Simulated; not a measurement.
Guessed and relaxed cells of CoGe2

Recipe of this trial structure of CoGe2: random cell by space group and Wyckoff sites (P4bm, No. 100). Lengths were set from tabulated atomic sizes, so they are only a guess.

POSCAR.start

```
Co Ge
1.0
     3.91014    0.00000    0.00000
     0.00000    3.91014    0.00000
     0.00000    0.00000    6.45076
Co Ge
2 4
Direct
  0.50000 0.00000 0.70008
  0.00000 0.50000 0.70008
  0.25593 0.75593 0.90783
  0.74407 0.24407 0.90783
  0.24407 0.25593 0.90783
  0.75593 0.74407 0.90783
```

Method: DFT PBE, scalar-relativistic, plane waves, PAW. Cutoff 420 eV, Gaussian smearing, Γ-centred meshes. Cell and atoms relax first on a coarse mesh and then on a finer one. In between, the cell is made exact in the group found at 0.06 Å. In metals the finer mesh still leaves noise of several meV/atom or more. The steps can't lower the symmetry of their start. Collinear spin, starting moments Co 3.0 (×2) μB; they died out on the coarse mesh, so the last step has no spin.

POSCAR.end

```
Co Ge
1.0
     4.06261    0.00000    0.00000
     0.00000    4.06261    0.00000
     0.00000    0.00000    2.83947
Co Ge
1 2
Direct
  0.50000 0.50000 0.50000
  0.50000 0.00000 0.00000
  0.00000 0.50000 0.00000
```

The symmetry goes from P4bm (No. 100) to P4/mmm (No. 123), and the primitive cell from 6 to 3 atoms. The volume per atom shrinks by 5.0 %, from 16.4 to 15.6 Å³. The shortest distance goes from 1.90 Å (Co–Ge) to 2.48 Å (Co–Ge). The energy falls by about 5.8 eV/atom (the start's value is from the coarse mesh). The end is written in a standard setting, so origin, axes and order of atoms can differ from the start's.

* Volume per atom: 15.62 Å³
* Density: 7.24 g/cm³
* Energy over the elements: +0.14 eV/atom
* Gap on the 12×12×16 mesh of the 3-atom cell: 0 eV (a metal)

Energies over the elements count from the elements' standard structures at the same level, with no fitted energy shifts. A positive value: parting into the elements would lower its energy.

The last run used Gaussian smearing of 0.10 eV. Trial moments died out on the coarse mesh, so the last step has no spin; another magnetic start might hold. A structure relaxed within its symmetry needn't be a true minimum. In all, the 4 runs took 8 min on 1 thread of AMD EPYC 9R45 96-Core Processor (Zen 5), with other jobs on the host. Another cell of CoGe2 relaxed alike but with spin, in P-3m1, lies 88 meV/atom lower, so this cell isn't the stable form at this level.
